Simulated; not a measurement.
Crystal: PtS.

```
CELL_PARAMETERS angstrom
3.52876 0.00000 0.00000
-1.76438 3.05600 0.00000
0.00000 0.00000 3.44390
ATOMIC_POSITIONS crystal
Pt 0.00000 0.00000 0.00000
S 0.66667 0.33333 0.50000
```

The cell comes from a database or a generator and needn't be the stable form of this composition.

- Program: an electronic-structure code
- Task: single point
- Functional: PBE
- Potentials or basis: built-in PAW
- Cutoff: 420 eV (not typed: the program's choice for these potentials)
- k mesh: 9 × 9 × 8
- Occupations: fermi-dirac, width 0.05 eV
- Spin: no spin polarisation

On this cell: pressure -11.7 GPa; largest force under 0.003 eV/Å; band gap on the k mesh none (metal or under the smearing width).

The same run follows on a disturbed copy (atoms moved at random, drawn with an rms of 0.05 Å):

```
Pt S
1.0
     3.52876    0.00000    0.00000
    -1.76438    3.05600    0.00000
     0.00000    0.00000    3.44390
Pt S
1 1
Direct
  0.00954 0.00370 0.98464
  0.64947 0.32891 0.50612
```

Q: What does the disturbed cell give?

A: The energy (extrapolated to zero smearing) moves by -12.9 meV/atom; pressure -11.4 GPa; largest force 0.418 eV/Å; band gap on the k mesh none (metal or under the smearing width).

Forces in eV/Å, atoms in the order of the input:
```
Pt   0.339  0.122 -0.211
S   -0.339 -0.122  0.211
```

Stress tensor (GPa, compression positive):
```
-10.19  -1.54  -0.35
 -1.54  -9.47  -0.16
 -0.35  -0.16 -14.59
```

The energy falls, though the first cell shows no forces: that form is unstable against this distortion, unless noise or another electronic state is at work.

Cost: of two timed runs behind this (PBE single point; inputs of 2 atoms), the shorter took 1.7 s of wall time and the longer 7.8 s, on one thread of Intel Xeon at 2.3 GHz. Launch command: `dft run input.yaml --threads 1 --pin off --max-ram 3584MiB --backend cpu --events-out ev --progress --plain --runs-dir out`. The hosts were shared with other jobs. The program was a development build.
